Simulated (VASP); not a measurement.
# ZrH (F-43m) in VASP: relaxation of cell and atoms with PBE

Aim: the relaxation of cell and atoms of ZrH with PBE.

Everything below comes from runs of VASP 6.6.1. Logs are shortened: lines on timing, memory, paths and dates and some standing lists are left out, and cuts for length are marked.

### 1 Starting point

The structure is cubic, space group F-43m (No. 216). Conventional cell: a = 4.646 Å, b = 4.646 Å, c = 4.646 Å, α = 90.00°, β = 90.00°, γ = 90.00°. Zr (site symmetry -43m) has 4 H at 2.01 Å as nearest neighbours. H (site symmetry -43m) is surrounded by 4 Zr at 2.01 Å.

The cell was built by a generator and needn't be a form met in nature.

### 2 Relaxation of cell and atoms, PBE

Input file INCAR:

```
SYSTEM = ZrH
ALGO = Fast
EDIFF = 1E-4
EDIFFG = -0.08
ENCUT = 520
GGA = PE
IBRION = 2
ISIF = 3
ISMEAR = 0
LASPH = .TRUE.
LCHARG = .FALSE.
LREAL = .FALSE.
LWAVE = .FALSE.
NELM = 60
NSW = 24
PREC = Normal
SIGMA = 0.15
```

Input file KPOINTS:

```
k-points
0
G
  8 8 8
  0 0 0
```

Input file POSCAR:

```
ZrH
1.0
    0.0000000000      2.3231592300      2.3231592300
    2.3231592300      0.0000000000      2.3231592300
    2.3231592300      2.3231592300      0.0000000000
Zr H
1 1
Direct
    0.7500000000      0.7500000000      0.7500000000
    0.0000000000      0.0000000000      0.0000000000
```

Potentials or basis: VASP PAW PBE potentials, release 64 (Zr_sv, H).

Launch:

```
> cat potpaw_PBE.64/Zr_sv/POTCAR potpaw_PBE.64/H/POTCAR > POTCAR
> mpirun -np 1 vasp_std > vasp.out
```

OUTCAR:

```text
SYSTEM = ZrH
   EDIFF = 1E-4
   EDIFFG = -0.08
   ENCUT = 520
   GGA = PE
   IBRION = 2
   ISIF = 3
   ISMEAR = 0
   LASPH = .TRUE.
   LREAL = .FALSE.
   NELM = 60
   NSW = 24
   PREC = Normal

 ion  position               nearest neighbor table
   1  0.750  0.750  0.750-   2 2.01   2 2.01   2 2.01   2 2.01
   2  0.000  0.000  0.000-   1 2.01   1 2.01   1 2.01   1 2.01

  LATTYP: Found a face centered cubic cell.
 ALAT       =     4.6463184600

  Lattice vectors:

 A1 = (   0.0000000000,   2.3231592300,   2.3231592300)
 A2 = (   2.3231592300,   0.0000000000,   2.3231592300)
 A3 = (   2.3231592300,   2.3231592300,   0.0000000000)

Analysis of symmetry for initial positions (statically):
=====================================================================
 Subroutine PRICEL returns:
 Original cell was already a primitive cell.

 Routine SETGRP: Setting up the symmetry group for a
 face centered cubic supercell.

 Subroutine GETGRP returns: Found 24 space group operations
 (whereof 24 operations were pure point group operations)
 out of a pool of 48 trial point group operations.

The static configuration has the point symmetry T_d .

Analysis of symmetry for dynamics (positions and initial velocities):
=====================================================================
 Subroutine PRICEL returns:
 Original cell was already a primitive cell.

 Routine SETGRP: Setting up the symmetry group for a
 face centered cubic supercell.

 Subroutine GETGRP returns: Found 24 space group operations
 (whereof 24 operations were pure point group operations)
 out of a pool of 48 trial point group operations.

The dynamic configuration has the point symmetry T_d .

 Subroutine INISYM returns: Found 24 space group operations
 (whereof 24 operations are pure point group operations),
 and found     1 'primitive' translations

----------------------------------------------------------------------------------------

                                     Primitive cell

  volume of cell :      25.0765

  direct lattice vectors                    reciprocal lattice vectors
     0.000000000  2.323159230  2.323159230    -0.215224163  0.215224163  0.215224163
     2.323159230  0.000000000  2.323159230     0.215224163 -0.215224163  0.215224163
     2.323159230  2.323159230  0.000000000     0.215224163  0.215224163 -0.215224163

  length of vectors
     3.285443291  3.285443291  3.285443291     0.372779185  0.372779185  0.372779185

[... 102 lines left out ...]
  Fermi-wavevector in a.u.,A,eV,Ry     =   1.315125  2.485226 23.532001  1.729553
  Thomas-Fermi vector in A             =   2.445329
   LORBIT       =      0    0 simple, 1 ext, 2 COOP (PROOUT), +10 PAW based schemes
   GGA     = PE    functional components
   LHFCALC =     F    Hartree Fock is set to
   AEXX    =    0.0000 exact exchange contribution
   IVDW    =     0    specifies the selected vdW correction
   LEPSILON=     F    determine dielectric tensor
   LRPA    =     F    only Hartree local field effects (RPA)
 conjugate gradient relaxation of ions
 non-spin polarized calculation
 RMM-DIIS sequential band-by-band and
 Gauss-broadening in eV      SIGMA  =   0.15
  energy-cutoff  :      520.00
  volume of cell :       25.08
 maximum number of plane-waves:       692
   NGX = 13   NGY = 13   NGZ = 13

--------------------------------------- Ionic step        1  -------------------------------------------

 number of electron      13.0000003 magnetization

 Free energy of the ion-electron system (eV)
  ---------------------------------------------------
  ext. energy  EPLUGINS =         0.00000000
  ---------------------------------------------------
  free energy    TOTEN  =       -12.53146693 eV

  energy without entropy =      -12.51928883  energy(sigma->0) =      -12.52537788

------------------------ aborting loop because EDIFF is reached ----------------------------------------

  FORCE on cell =-STRESS in cart. coord.  units (eV):
  Direction    XX          YY          ZZ          XY          YZ          ZX
  --------------------------------------------------------------------------------------
  -------------------------------------------------------------------------------------
  Total        1.4690299      1.4690299      1.4690299      0.0000000     -0.0000000      0.0000000
  in kB       93.8586474     93.8586474     93.8586474      0.0000000     -0.0000000      0.0000000
  external PRESSURE =      93.8586474 kB  Pullay stress =       0.0000000 kB
[... 59 lines left out ...]
--------------------------------------- Ionic step        3  -------------------------------------------

 number of electron      12.9999995 magnetization

 Free energy of the ion-electron system (eV)
  ---------------------------------------------------
  ext. energy  EPLUGINS =         0.00000000
  ---------------------------------------------------
  free energy    TOTEN  =       -12.58053968 eV

  energy without entropy =      -12.56794205  energy(sigma->0) =      -12.57424087

 E-fermi :   7.7774     XC(G=0): -10.8950

 val. band max:        7.6458995121   @ k =  -0.3750   0.3750   0.0000
 cond. band min:       7.8336370026   @ k =  -0.3750   0.5000   0.1250
 fundamental gap:      0.1877374905
 Fermi energy:         7.7773508494

 k-point     1 :       0.0000    0.0000    0.0000
  band No.  band energies     occupation
      1     -41.1329      2.00000
      2     -18.8166      2.00000
      3     -18.8166      2.00000
      4     -18.8166      2.00000
      5      -0.1040      2.00000
      6       8.3409      0.00000
      7       8.3409      0.00000
      8       8.3409      0.00000
      9      10.6737      0.00000
     10      11.6183      0.00000
[... 287 lines left out ...]
 k-point    24 :      -0.3750    0.2500    0.1250
  band No.  band energies     occupation
      1     -41.0376      2.00000
      2     -19.3896      2.00000
      3     -19.0768      2.00000
      4     -18.9537      2.00000
      5       2.1652      2.00000
      6       6.8947      2.00000
      7       7.3198      1.99998
      8       9.2857      0.00000
      9      11.7085      0.00000
     10      13.2282      0.00000

 [... further k-points ...]

------------------------ aborting loop because EDIFF is reached ----------------------------------------

  FORCE on cell =-STRESS in cart. coord.  units (eV):
  Direction    XX          YY          ZZ          XY          YZ          ZX
  --------------------------------------------------------------------------------------
  -------------------------------------------------------------------------------------
  Total        0.0122408      0.0122408      0.0122408      0.0000000     -0.0000000      0.0000000
  in kB        0.7301292      0.7301292      0.7301292      0.0000000     -0.0000000      0.0000000
  external PRESSURE =       0.7301292 kB  Pullay stress =       0.0000000 kB
[... 17 lines left out ...]
  FREE ENERGIE OF THE ION-ELECTRON SYSTEM (eV)
  ---------------------------------------------------
  free  energy   TOTEN  =       -12.5805396832 eV

  energy  without entropy=      -12.5679420544  energy(sigma->0) =      -12.57424087

 reached required accuracy - stopping structural energy minimisation
```

Wall time 10 s (1 thread of Intel Xeon Platinum 8488C (Sapphire Rapids), shared host); peak memory 0.12 GiB.

Results:

| Item | Value |
| --- | --- |
| Free energy | -12.5805 eV |
| Relaxed volume | 13.43 Å³/atom |
| Relaxed cell | a = 3.362 Å, b = 3.362 Å, c = 3.362 Å, α = 60.00°, β = 60.00°, γ = 60.00° |
| Space group after relaxing (to 0.05 Å) | F-43m (No. 216) |
| Energy gained by relaxing | 24.5 meV/atom |
| Ionic steps | 3 |
| Pressure after relaxing | 0.1 GPa |
| Band gap on the k mesh | none (metal or under the smearing width) |

Step by step:
| step | energy change (eV) | largest force (eV/Å) | pressure (GPa) | volume (Å³) |
| --- | --- | --- | --- | --- |
| 1 | 0.0000 | 0.0000 | 9.39 | 25.08 |
| 2 | -0.0372 | 0.0000 | -3.32 | 27.84 |
| 3 | -0.0491 | 0.0000 | 0.07 | 26.86 |

Final structure:
```
Zr H
1.0
     0.00000    2.37700    2.37700
     2.37700    0.00000    2.37700
     2.37700    2.37700    0.00000
Zr H
1 1
Direct
  0.75000 0.75000 0.75000
  0.00000 0.00000 0.00000
```

Levels at points of the mesh, in eV from the Fermi level:
| k point | band 2 | band 3 | band 4 | band 5 | band 6 | band 7 | band 8 | band 9 | band 10 |
| --- | --- | --- | --- | --- | --- | --- | --- | --- | --- |
| (0.00, 0.00, 0.00) | -26.59 | -26.59 | -26.59 | -7.88 | 0.56 | 0.56 | 0.56 | 2.90 | 3.84 |
| (0.50, 0.00, 0.00) | -27.26 | -26.68 | -26.68 | -6.07 | -0.44 | 0.56 | 0.56 | 4.31 | 4.31 |
| (0.50, 0.50, 0.00) | -27.23 | -26.82 | -26.82 | -5.49 | -2.67 | 0.46 | 4.41 | 4.63 | 4.63 |

Caveat: the relaxation stopped at a loose force limit of 0.08 eV/Å, so its end isn't a converged minimum.
